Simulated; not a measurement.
The calculation used DFT PBE, scalar-relativistic, plane waves, PAW, and for the lanthanide a 4f-in-core norm-conserving potential. All cells share a 690 eV cutoff and Γ-centred k meshes spaced at most about 0.3 Å⁻¹ (about 0.25 or finer for metals, 2π included). No spin polarisation.

These are static total energies at zero pressure.

Two relaxed structures of Ho₃N:

A. Space group P-62m (No. 189), hexagonal, a = 6.664 Å, c = 5.194 Å. Around Ho on a site of symmetry -6 lie 2 N at 2.60 Å, 6 Ho at 3.41 Å and 6 Ho at 3.85 Å; Ho on a site of symmetry m2m has 2 N at 2.21 Å, 6 Ho at 3.41–3.43 Å and 6 Ho at 3.83–3.88 Å; Ho on a site of symmetry -62m has 6 Ho at 3.43 Å and 6 Ho at 3.85 Å; N has 3 Ho at 2.21 Å and 2 Ho at 2.60 Å.

B. Space group P6_3/mcm (No. 193), hexagonal, a = 6.168 Å, c = 5.861 Å. Around Ho lie 2 N at 2.39 Å, 2 Ho at 3.26 Å, 4 Ho at 3.48 Å and 6 Ho at 3.72–3.79 Å; N is surrounded by 6 Ho at 2.39 Å and 2 N at 2.93 Å.

**Question.** Which form is favoured at zero pressure, and by what margin per atom?

**Answer.** B is lower, by 116 meV/atom. A has space group P-62m (No. 189), 25.0 Å³/atom and no gap on its mesh; B has space group P6_3/mcm (No. 193), 24.1 Å³/atom and no gap. Counting Ho atoms around N (those within 1.25 times the shortest such distance or 1.15 times the sum of covalent radii; a plus sign parts nearer from farther groups), A has N 3+2 and B has N 6. The denser one is the lower, and pressure would at first widen the difference. Both come from invented guesses. The lowest form computed isn't among them: it has space group I4/mmm (No. 139), 22.2 Å³/atom and lies 29 meV/atom below the best shown.

Cells relaxed within their symmetry can be saddle points. Some structure types and database cells were kept out of the candidates from the start, so a known form may be missing.

The lanthanide is trivalent by construction, without f bands, f moments or other valences.
